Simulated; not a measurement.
# Is this AlRu7 structure a true minimum?

The cell was found from a proposed guess, not taken from experiment.

Method: DFT PBE, scalar-relativistic, plane waves, PAW. Settings: cutoff 420 eV, Γ-centred mesh 12×12×2 on the computed 8-atom cell, Gaussian smearing of 0.10 eV; no spin polarisation.

The cell below (8 atoms, space group P-6m2 (No. 187)) is relaxed within its symmetry.

```
Al Ru
1.0
     2.74201    0.00000    0.00000
    -1.37100    2.37465    0.00000
     0.00000    0.00000   16.97549
Al Ru
1 7
Cartesian
  0.0000 0.0000 0.0000
  0.0000 1.5831 10.6390
  0.0000 0.0000 8.4877
  0.0000 1.5831 6.3365
  0.0000 1.5831 14.8786
  0.0000 0.0000 12.7571
  0.0000 1.5831 2.0969
  0.0000 0.0000 4.2184
```

For the test it was strained at random (σ = 1.5 % a component), the atoms were moved at random (σ = 0.10 Å), and all was relaxed again on a 12×12×2 mesh (in the run’s order of axes) with 0.20 eV smearing, with no symmetry imposed.

Question: What happens?

Answer: It returns, within 1 meV/atom of the unmoved cell on that mesh and with the same symmetry when read at 0.1 Å. So it is stable against the distortions that fit this cell and that this random move excites. Modes that don't fit the cell aren't tested.

Wall time of the runs with 8 atoms in the input, where recorded: PBE single point, 24 s; PBE cell relaxation (2 runs), 1.9 to 11 min each. They ran on one thread of Arm Neoverse V1. Each time covers all that its run computed. The hosts were shared, and the program was a development build.
